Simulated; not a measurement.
## Formation energy of LiPt

```
Li Pt
1.0
     2.75570    0.00000    0.00000
    -1.37785    2.38650    0.00000
     0.00000    0.00000    4.24312
Li Pt
1 1
Direct
  0.00000 0.00000 0.50000
  0.66667 0.33333 0.00000
```

The cell comes from a relaxation on PAW files under the same functional, begun from a database entry that needn't be the ground state.

Level of theory: DFT with PBE, scalar-relativistic, in the program; a Γ-centred 17×17×10 k mesh, Fermi–Dirac smearing of 0.05 eV, no spin polarisation. LAPW: all electrons, basis error target 0.5 meV/atom; PAW: frozen-core files, cutoff 420 eV.

The elements are taken as Li bcc, Pt fcc, each relaxed on PAW files under the same functional and computed by the same method as the compound; zero-point and thermal terms are left out.

Spin–orbit coupling is left out, which matters for the heavy atoms.

Question: Give the formation energy by each method, with the residual pressure at this cell and the LAPW gap.

Answer: 

```csv
method,ΔE(formation) (eV/atom),P at this cell (GPa),gap (eV)
LAPW,-0.616,0.01,0.00
PAW,-0.616,0.02,–
```

Question: Give the LAPW value for one formula unit in kJ/mol.

Answer: -0.616 eV/atom × 2 atoms × 96.485 kJ/(mol·eV) = -118.9 kJ/mol, at zero temperature and without zero-point motion.

Of two timed runs behind this (inputs of 2 atoms), the shorter took 18 s of wall time and the longer 2.7 min, on one thread of Arm Neoverse N1. Launch command: `dft run input.yaml --threads 1 --pin off --max-ram 2048MiB --backend cpu --events-out ev --progress --plain --runs-dir out`. The hosts were shared, and the program was a development build.
